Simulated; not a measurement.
Method: PBE, scalar-relativistic; no spin polarisation; PAW, 420 eV, Γ-centred 4×4×4 mesh, 0.05 eV Gaussian smearing; PAW files: the program's generated set soft_2.

A crystal of composition XSiO4, relaxed at this level of theory, gives this pattern between 10° and 80°.

Cu Kα1 powder pattern (kinematic, no thermal factors).
2θ (°) (relative intensity): 18.62 (89), 24.72 (100), 31.13 (42), 33.23 (75), 35.24 (25), 37.75 (2), 40.15 (25), 44.57 (17), 47.72 (26), 49.22 (61), 50.70 (15), 51.63 (15), 54.47 (11), 57.20 (15), 58.04 (4), 58.06 (5), 61.97 (18), 64.04 (13), 64.06 (5), 66.56 (13), 69.75 (12), 69.77 (7), 72.17 (4), 73.34 (17), 74.53 (4), 76.01 (2), 79.91 (5)

Question: Which lattice and cell does the pattern come from?

Answer: Tetragonal, space group I4_1/amd (No. 141), a = 7.197 Å, b = 7.197 Å, c = 6.352 Å, α = 90.00°, β = 90.00°, γ = 90.00°. The line positions fix the lattice at most, not the space group, and lines under 1 % of the strongest aren't listed; this is the group of the computed cell.

The calculation on XSiO4, where X is one element, gave:

- Band gap: 4.92 eV
- Smallest direct gap: 4.97 eV
- f electrons (orthogonalised atomic orbitals): X 0.67
- Formation energy from the elements (0 K, uncorrected): -3.34 eV/atom
- Bulk modulus (Birch–Murnaghan): 156 GPa
- Shear modulus (Hill): 58 GPa
- Young's modulus: 155 GPa
- Poisson's ratio: 0.34
- Elastically stable: yes

Sites: Si on 4b, X on 4a, O on 16h.

Question: Which element is X?
A. Ac
B. Ra
C. Pa
D. Th

Answer: D. X is Th, so the compound is ThSiO4.

The start was a prototype's sites filled with these elements; the Crystallography Open Database holds the compound in this structure.

Kohn–Sham gaps of semilocal functionals lie under measured ones, often by a third or more. For elements this heavy, spin–orbit coupling would shift levels and gaps; it isn't included here.

Wall times with 12 atoms in the input, where recorded: PBE single point, 3.8 s; PBE fixed-volume relaxation (7 runs), 4 to 4.7 s each; PBE elastic-constant run, 55 s. They ran on 8 threads (processor not recorded). This isn't a like-for-like benchmark. The program was a development build.
